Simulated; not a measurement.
An input:

```yaml
crystal:
  lattice:
    - [2.6472301359, 0.0, 0.0]
    - [0.0, 2.6472301359, 0.0]
    - [0.0, 0.0, 2.6472301359]
  atoms:
    - { symbol: Al, position: [0.0, 0.0, 0.0] }
hamiltonian:
  xc: pbe
  pseudopotentials:
    kind: paw
    paw:
      Al: "pseudopotentials/Al.paw"
basis:
  ecutwfc: 420
  fft_grid_basis: typed
kpoints:
  mp_grid: { grid: [13, 13, 13], shift: [0, 0, 0] }
magnetization:
  spin_polarized: false
scf:
  occupations: { method: fermi_dirac, width: 0.1 }
  lower_state_search: "off"
output:
  stress: true
  write_density: true
  write_potential: true
  elf: true
  volumetric_format: npy
```

and its output:

```
Engine: dft, x86_64-unknown-linux-gnu
Pseudopotentials: kind: paw
Pseudopotential: Al, paw, valence charge 3, recommended cutoff 420 eV (normal) 
Functional definition: PBE
  parameter kappa = 0.804
  parameter beta = 0.06672455060314922
  exchange = pbe_x(kappa = kappa, mu = beta*pi^2/3)
  correlation = pbe_c(beta = beta)
Crystal: 1 atoms, lattice volume = 18.551 Å³
Basis set: ecut = 420 eV, 365 PW (Γ)
Bands: 6, of which v1, the nominal top of the filled ones, is band 2 counted from 1 (1 counted from 0)
Symmetry: 48 space group operations
Space group: Pm-3m (ITA 221), of the structure as read, at distance tolerance 2.6e-5 Å
k-points: 84 of 2197
Non-local potential: Al, projectors of the file, l = 0: 2, l = 1: 2, l = 2: 1
PAW form: soft (Blöchl's): semilocal exchange-correlation on the pseudo side does not see the compensation charge
PAW one-centre angular grid: Al, 110 points (default); XC on 64 Gauss nodes
Initial density: superposition of atomic densities (neutral atoms: chi_scale 0, normalization atom), corrected by the library's trained network
Initial wavefunctions: pseudopotential atomic-orbital guess
Functional: x = pbe(κ = 0.804, μ = 0.2195149727645171), c = pbe(β = 0.06672455060314922)
SCF iter   1: F=—  HF=-537.108069 eV  |F-HF|=—  |Δ(HF+E_count)|=         —  Δρ=1.84e-3  dr2=8.60e-4  ethr=1.77e-3  ⟨swp⟩=4.8  Hψ=4509  notcnv=0
SCF iter   2: F=—  HF=-537.107968 eV  |F-HF|=—  |Δ(HF+E_count)|=   1.01e-4  Δρ=8.64e-4  dr2=1.83e-4  ethr=2.87e-5  ⟨swp⟩=1.0  Hψ=1176  notcnv=0
SCF iter   3: F=—  HF=-537.107958 eV  |F-HF|=—  |Δ(HF+E_count)|=   1.03e-5  Δρ=3.96e-5  dr2=2.43e-7  ethr=6.10e-6  ⟨swp⟩=2.0  Hψ=645  notcnv=0
SCF iter   4: F=—  HF=-537.107958 eV  |F-HF|=—  |Δ(HF+E_count)|=   3.93e-7  Δρ=1.04e-5  dr2=2.48e-8  ethr=8.10e-9  ⟨swp⟩=2.2  Hψ=653  notcnv=0
iter 5 did not close the SCF: its close was put off for the readings that it lacked (scf_convergence_deferred on its scf_iter line)
SCF iter   5: F=-537.107958 eV  HF=-537.107958 eV  |F-HF|=6.09e-11  |Δ(HF+E_count)|=   3.06e-9  Δρ=1.37e-6  dr2=4.17e-10  ethr=8.26e-10  ⟨swp⟩=2.0  Hψ=642  notcnv=0
SCF iter   6: F=-537.107958 eV  HF=-537.107958 eV  |F-HF|=3.41e-13  |Δ(HF+E_count)|=  9.04e-11  Δρ=9.28e-8  dr2=1.94e-12  ethr=1.39e-11  ⟨swp⟩=3.4  Hψ=1790  notcnv=0
SCF 1 converged in 6 iterations: F = -537.107958 eV  dr2 = 1.94e-12
SCF converged after 6 iterations
Free energy (F): -537.107958 eV
Harris-Foulkes:  -537.107958 eV  (|F-HF|=3.41e-13)
Internal energy: -537.090769 eV  (E = F + TS)
E sigma→0 (E₀):  -537.099363 eV
Entropy (-TS):   -0.017190 eV (-17.190 meV/atom)
Fermi energy:    6.343472 eV
--- Per-component energies (eV) ---
  E_band       = 7.384764
  E_kinetic    = 21.922098
  E_local      = 5.719661  (includes V_loc(G=0)·N_el)
  E_nonlocal   = 11.093318
  E_hartree    = 0.361883
  E_xc         = -39.217447
  E_vxc        = -28.242496  (∫ρ·V_xc dr)
  E_paw        = -467.519441  (= ΣΔE_a)
  E_vpaw       = -3.831582  (= ΣTr[D̂ρ^β])
  E_aug_tail   = -0.000002  (compensation charges beyond the density's cutoff)
  E_ewald      = -69.450838
  E_smearing   = -0.017190  (= −TS)
  E_closure    = 0.000000  (closes the sum)
  Σ components = -537.107958   (vs F -537.107958, Δ=0.00e0)
--- Stress (GPa, compression-positive) ---
        5.685848       0.000000       0.000000
        0.000000       5.685848      -0.000000
        0.000000      -0.000000       5.685848
  P = ⅓ Tr σ = 5.6858 GPa (56.858 kbar)
--- Band table (eV; the first three rows and the last of 84) ---
  k-point 0: bands = ["-3.6877", "14.4915", "14.4915", "16.1110", "16.1110", "16.1110"]
  k-point 1: bands = ["-3.5639", "12.7795", "14.5951", "16.2134", "16.2134", "17.5787"]
  k-point 2: bands = ["-3.1934", "10.4463", "14.9001", "16.5206", "16.5206", "19.1592"]
  k-point 83: bands = ["8.5771", "9.3588", "9.3588", "12.1851", "12.2426", "12.2426"]
```

Launched by

```sh
dft run input.yaml --threads 1 --pin off --max-ram 3584MiB --backend cpu --events-out ev --progress --plain --runs-dir out
```

On 1 thread of Intel(R) Xeon(R) Platinum 8259CL CPU @ 2.50GHz (Skylake/Cascade Lake) (shared host) this took about 1.9 s of wall time and 1.8 s of CPU time.
